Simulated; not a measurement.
Computed with an electronic-structure code, DFT PBE, scalar-relativistic, plane waves, PAW. The screen uses 420 eV, coarse Γ-centred meshes (up to 0.6 Å⁻¹ on the start cell), Gaussian smearing of 0.2 eV, tolerances of 0.08 eV/Å and 0.8 GPa and 16 steps at most, with the symmetry of each start kept. No spin polarisation. Energies are free energies per atom, good to about 0.1 eV/atom between metallic cells, end volumes are rough, and groups of ends are read at 0.1 Å.

Two unrelaxed guesses for Ti₄Mo:

A.

```
Ti Mo
1.0
    -3.20000    3.20000    2.02500
     3.20000   -3.20000    2.02500
     3.20000    3.20000   -2.02500
Ti Mo
4 1
Cartesian
  1.2800 3.8400 0.0000
  1.9200 -0.6400 2.0250
  0.6400 1.9200 2.0250
  2.5600 1.2800 0.0000
  0.0000 0.0000 0.0000
```

B.

```
Ti Mo
1.0
     3.37413   -3.58934    0.00000
     3.37413    3.58934    0.00000
     0.00000    0.00000    3.00217
Ti Mo
4 1
Direct
  0.27967 0.27967 0.00000
  0.18155 0.81845 0.50000
  0.81845 0.18155 0.50000
  0.72033 0.72033 0.00000
  0.00000 0.00000 0.00000
```

**Question.** Which is lower as given, and which after relaxing?

**Answer.** As given, A is lower by 2.97 eV/atom. Relaxed, A is lower by 0.40 eV/atom, so the order holds. A goes from I4/m at 16.6 Å³/atom to I4/m at 17.0 Å³/atom and gains 0.06 eV/atom. B goes from Cmmm at 14.5 Å³/atom to Cmmm at 18.7 Å³/atom and gains 2.63 eV/atom. The closest pair in A goes from Ti–Mo and Ti–Ti at 2.86 Å to Ti–Mo at 2.49 Å. The closest pair in B goes from Ti–Mo at 1.89 Å to Ti–Mo at 2.41 Å. At the end: counting all near atoms (those within 1.25 times the shortest distance at each site; a plus sign parts nearer from farther groups), A has Ti 12, Mo 4+8 and B has Ti 2+6, Mo 6+2.

Time and hardware: of two of the runs behind this (PBE cell relaxation; inputs of 5 atoms), the shorter needed 15 s of wall time and the longer 33 s, on one thread of Intel Xeon 6975P-C (Granite Rapids). Launch command: `dft run input.yaml --threads 1 --pin off --max-ram 2560MiB --backend cpu --events-out ev --progress --plain --runs-dir out`. The hosts were shared, so the times are rough. The program was a development build.
